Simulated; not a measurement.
Space group I4/mmm (No. 139). a = 3.171 Å, b = 3.171 Å, c = 25.451 Å, α = 90.00°, β = 90.00°, γ = 90.00°
| atom | site | symmetry | x | y | z |
| --- | --- | --- | --- | --- | --- |
| Ta | 4e | 4mm | 0.5000 | 0.5000 | 0.0823 |
| Ta | 2a | 4/mmm | 0.0000 | 0.0000 | 0.0000 |
| Bi | 4e | 4mm | 0.0000 | 0.0000 | 0.1686 |
| O | 2b | 4/mmm | 0.5000 | 0.5000 | 0.0000 |

Equation of state of this Ta₃Bi₂O structure (not necessarily the ground state), with shape and atoms relaxed at each volume where symmetry leaves them free. It has no gap at any of these volumes. The calculation used DFT PBE, scalar-relativistic, plane waves, PAW.

Settings: cutoff 420 eV, Γ-centred mesh 14×14×14 on the computed 6-atom cell, Gaussian smearing of 0.10 eV; no spin polarisation.

| V (Å³/atom) | E − E(largest V) (meV/atom) | P (GPa) |
| --- | --- | --- |
| 18.763 | 46.11 | 8.66 |
| 19.403 | 19.22 | 4.98 |
| 20.043 | 4.96 | 2.36 |
| 20.682 | -0.88 | 0.77 |
| 21.322 | -2.13 | 0.03 |
| 21.962 | -1.62 | -0.24 |
| 22.601 | -0.81 | -0.23 |
| 23.454 | 0.00 | -0.14 |

Fit a third-order Birch–Murnaghan equation, E = E0 + (9V0B0/16)·[(x − 1)³B0' + (x − 1)²(6 − 4x)] with x = (V0/V)^(2/3), to E(V).

V0 = 21.30 Å³/atom, B0 = 20 GPa, B0' = 29.7. B0' is unusual or poorly fixed by this range.

Spin-orbit coupling is left out, which matters for the bands of heavy elements. The cell holds layers, chains or molecules and no dispersion correction was added, so their binding is poorly described. Spin polarisation was left out, and a magnetic state may lie lower.

The slope of the tabulated pressures gives B = 17 GPa at V0, so the fit is only rough here.

The cell was found from a proposed guess, not taken from experiment.

Time and hardware: of two of the runs behind this (PBE cell relaxation; inputs of 6 atoms), the shorter needed 49 s of wall time and the longer 3.9 min, on one thread of AMD EPYC 9R45 (Zen 5). Launch command: `dft run input.yaml --threads 1 --pin off --max-ram 2560MiB --backend cpu --events-out ev --progress --plain --runs-dir out`. The hosts were shared, so the times are rough. The program was a development build.
